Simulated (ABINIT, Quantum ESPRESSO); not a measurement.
Given: the input of a run of ABINIT 10.8.3 (patched build) on NbW. Atoms were shifted at random by some hundredths of an Å from the given cell, which wasn't relaxed again for these runs. 

The input run.abi:

```
pp_dirpath "./"
pseudos "Nb.GGA_PBE-JTH.xml, W.GGA_PBE-JTH.xml"

acell 7.1442869964 7.1442869964 7.1442869964
rprim
     0.0000000000     0.7071067812     0.7071067812
     0.7071067812     0.0000000000     0.7071067812
     0.7071067812     0.7071067812     0.0000000000
ntypat 2
znucl 41 74
natom 2
typat 1 2
xred
    -0.0109990000     0.0011250000     0.0137250000
     0.4912340000     0.4959000000     0.5014940000
chkprim 0
chksymtnons 0
tolsym 1.0e-6

ecut 16.0
pawecutdg 32.0
pawxcdev 0

kptopt 1
ngkpt 9 9 9
nshiftk 1
shiftk 0.0 0.0 0.0

ixc 11

nband 18
occopt 3
tsmear 0.05 eV

nstep 100
tolvrs 1.0e-9

iomode 3
prtwf 0
prtden 0
prteig 0
prtebands 0
enunit 1
```

Potentials or basis: JTH PAW PBE v2.0.

The run is started by

```sh
$ abinit run.abi > log 2>&1
```

Problem. Set up the same calculation for Quantum ESPRESSO 7.5. Potentials or basis there: SSSP 1.3 efficiency PBE, cutoff 748 eV.

Solution. As run (cutoffs and basis follow the program's own potentials, and thresholds, step limits or extra output files can differ):

Contents of pw.in:

```
&CONTROL
  calculation = 'scf'
  prefix = 'pwscf'
  outdir = './tmp'
  pseudo_dir = './pseudo'
  tprnfor = .true.
  tstress = .true.
  disk_io = 'nowf'
/
&SYSTEM
  ibrav = 0
  nat = 2
  ntyp = 2
  ecutwfc = 55
  ecutrho = 440
  nbnd = 21
  occupations = 'smearing'
  smearing = 'fd'
  degauss = 0.00367493
/
&ELECTRONS
  conv_thr = 4d-10
  electron_maxstep = 120
  mixing_beta = 0.5
/
ATOMIC_SPECIES
Nb    92.9064 Nb.pbe-spn-kjpaw_psl.0.3.0.UPF
W    183.8400 W_pbe_v1.2.uspp.F.UPF
CELL_PARAMETERS angstrom
   0.0000000000    2.6732835600    2.6732835600
   2.6732835600    0.0000000000    2.6732835600
   2.6732835600    2.6732835600    0.0000000000
ATOMIC_POSITIONS crystal
Nb    -0.0109990000    0.0011250000    0.0137250000
W      0.4912340000    0.4959000000    0.5014940000
K_POINTS automatic
9 9 9 0 0 0
```

Potentials or basis: SSSP 1.3 efficiency PBE.

Launch:

```sh
$ OMP_NUM_THREADS=1 pw.x -in pw.in > pw.out
```

Both were run:

|  | ABINIT | Quantum ESPRESSO |
| --- | --- | --- |
| Pressure | 0.8 GPa | 1.4 GPa |
| Largest force | 0.813 eV/Å | 0.815 eV/Å |
| Energy over the undisturbed cell | 11.2 meV/atom | 11.2 meV/atom |

Pressure is positive in compression.

Wall time with 2 atoms in the input: PBE single point in Quantum ESPRESSO, 4.8 min on one thread of Arm Neoverse V1. Time covers all that its run computed. The hosts were shared, so the times are rough.
